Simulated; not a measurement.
Forms of Ga2Te2O: one energy to predict

These are results of an electronic-structure code, DFT PBE, scalar-relativistic, plane waves, PAW, not measurements. Settings: cutoff 420 eV, Γ-centred meshes spaced at most about 0.3 Å⁻¹, and about 0.25 Å⁻¹ or finer for metals (2π included), Gaussian smearing. No spin polarisation.

These are static total energies at zero pressure. Rows are sorted by volume; energies count from the lowest form computed. Coordination counts O or Te atoms around Ga (for each partner element, those within 1.25 times its shortest distance or 1.15 times the sum of covalent radii, where it is the nearest in units of that sum or under 1.3; a plus sign parts groups by distance over the sum of covalent radii; the shortest distance is added where it exceeds 1.18 times the sum of covalent radii). The table shows 6 of 10 forms computed.

```
row      form    source  atoms     coordination  V (Å³/atom)  gap on mesh (eV)  ΔE (meV/atom)
  1     P-3m1  invented      5           Ga 3+1         21.5                 0            761
  2    Cmc2_1  invented     10             Ga 4         28.9              1.51             42
  3      Imm2  invented      5             Ga 4         29.0              1.44             36
  4    P6/mmm  invented      5  Ga 6 from 3.2 Å         29.2                 0              ?
  5     P-3m1  invented      5             Ga 4         30.4              1.37              1
  6  P6_3/mmc  invented     10             Ga 4         30.9              1.39              0
```

The cell of row 4:

```
Ga Te O
1.0
     4.78492    0.00000    0.00000
    -2.39246    4.14386    0.00000
     0.00000    0.00000    7.36425
Ga Te O
2 2 1
Direct
  0.33333 0.66667 0.50000
  0.66667 0.33333 0.50000
  0.00000 0.00000 0.27594
  0.00000 0.00000 0.72406
  0.00000 0.00000 0.00000
```

Problem. How far above the lowest form does the open row lie?

Solution. 0.69 eV/atom, which puts it above row 2 and below row 1. Counting O or Te atoms around Ga, row 4 has Ga 6 from 3.2 Å and the lowest form (row 6) has Ga 4.

An observed structure of this formula, if there is one, may be missing.

No dispersion correction is applied, so the spacing and binding between layers, chains or molecules are poorly described (P6_3/mmc, P-3m1 at 30.4 Å³/atom), and this can change margins and order among such cells. Spin–orbit coupling, which can matter for Te, is left out. Kohn–Sham gaps at this level usually fall short of measured ones. The missing spin–orbit coupling can work the other way here. The zero gap of P6/mmm, P-3m1 at 21.5 Å³/atom may come from the functional, which often closes small gaps. Cells relaxed within their symmetry can be saddle points. Some types were kept out of the candidates beforehand, so the set may lack a known form.
